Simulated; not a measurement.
The calculation used DFT PBE, scalar-relativistic, plane waves, PAW. Settings: cutoff 420 eV, Γ-centred meshes spaced at most about 0.3 Å⁻¹ (2π included), Gaussian smearing. No spin polarisation.

These are static total energies at zero pressure.

Compare these two cells of Na3SF, each relaxed at this level.

1.

Space group Pm-3m (No. 221). a = 4.453 Å, b = 4.453 Å, c = 4.453 Å, α = 90.00°, β = 90.00°, γ = 90.00°
```csv
atom,site,symmetry,x,y,z
Na,3d,4/mm.m,0.5000,0.0000,0.0000
S,1b,m-3m,0.5000,0.5000,0.5000
F,1a,m-3m,0.0000,0.0000,0.0000
```

2.

Space group R-3c:H (No. 167). a = 6.418 Å, b = 6.418 Å, c = 15.102 Å, α = 90.00°, β = 90.00°, γ = 120.00°
```
atom  site  symmetry       x       y       z
  Na   18e        .2  0.5658  0.5658  0.2500
   S    6a        32  0.3333  0.6667  0.4167
   F    6b       -3.  0.3333  0.6667  0.1667
```

Task: Which form is favoured at zero pressure, and by what margin per atom?

Result: Cell 2 is lower, by 12 meV/atom. Cell 1 has the antiperovskite type, space group Pm-3m (No. 221), 17.7 Å³/atom and a gap of 2.35 eV on its mesh; cell 2 has space group R-3c (No. 167), 18.0 Å³/atom and a gap of 2.38 eV. Counting F or S atoms around Na (for each partner element, those within 1.25 times its shortest distance or 1.15 times the sum of covalent radii, where it is the nearest in units of that sum or under 1.3; a plus sign parts groups by distance over the sum of covalent radii), cell 1 has Na 2+4 and cell 2 has Na 3+2. In cell 1, Na has 2 F at 2.23 Å, 4 S at 3.15 Å and 8 Na at 3.15 Å; around S lie 12 Na at 3.15 Å; around F lie 6 Na at 2.23 Å. In cell 2, Na is surrounded by 2 F at 2.28 Å, 1 S at 2.79 Å, 8 Na at 3.15–3.29 Å and 2 S at 3.15 Å; S has 3 Na at 2.79 Å and 6 Na at 3.15 Å; F has 6 Na at 2.28 Å. Both come from invented guesses. Shaken at random and relaxed again, cell 1 came back. Shaken at random and relaxed again, cell 2 came back. Checks on cell 1: imaginary modes on a 2×2×2 q mesh (to 75i cm⁻¹). Checks on cell 2: imaginary modes at Γ (to 29i cm⁻¹).

Kohn–Sham gaps at this level usually fall short of measured ones.
